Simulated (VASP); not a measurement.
TiS2, 3 atoms in the cell. It takes space group C2/m (No. 12, monoclinic). Conventional cell: a = 5.907 Å, b = 3.501 Å, c = 5.739 Å, α = 90.00°, β = 90.00°, γ = 90.00°. Ti (site symmetry 2/m) has 6 S at 2.42 to 2.44 Å as nearest neighbours. Around S (site symmetry m) lie 3 Ti at 2.42 to 2.44 Å. The cell was built by a generator and needn't be a form met in nature. The cell isn't the ideal one: uniaxial_x strain +2.7%.

- Program: VASP 6.6.1
- Task: single point
- Functional: r2SCAN
- Potentials or basis: VASP PAW PBE potentials, release 64 (Ti_sv, S)
- Cutoff: 520 eV
- k mesh: 12 × 12 × 4
- Occupations: fermi-dirac, width 0.02 eV
- Spin: no spin polarisation
- Dipole correction: no
- Further INCAR settings: ALGO = Normal; EDIFF = 1e-06; NBANDS = 19

Potentials or basis: VASP PAW PBE potentials, release 64 (Ti_sv, S).

Run with:

```console
$ cat potpaw_PBE.64/Ti_sv/POTCAR potpaw_PBE.64/S/POTCAR > POTCAR
$ cp INCAR.step1 INCAR
$ mpirun -np 1 vasp_std > vasp.out
$ cp INCAR.step2 INCAR
$ mpirun -np 1 vasp_std > vasp.out
```

Hardware: 1 thread of Intel(R) Xeon(R) 6975P-C (Granite Rapids), on a shared host.

Task: How long does it take, and how much memory?

Result: Run time: 5.1 min on 1 thread of Intel(R) Xeon(R) 6975P-C (Granite Rapids) (shared host), peak memory 0.31 GiB. Counts: scf iterations 10, k points 164.
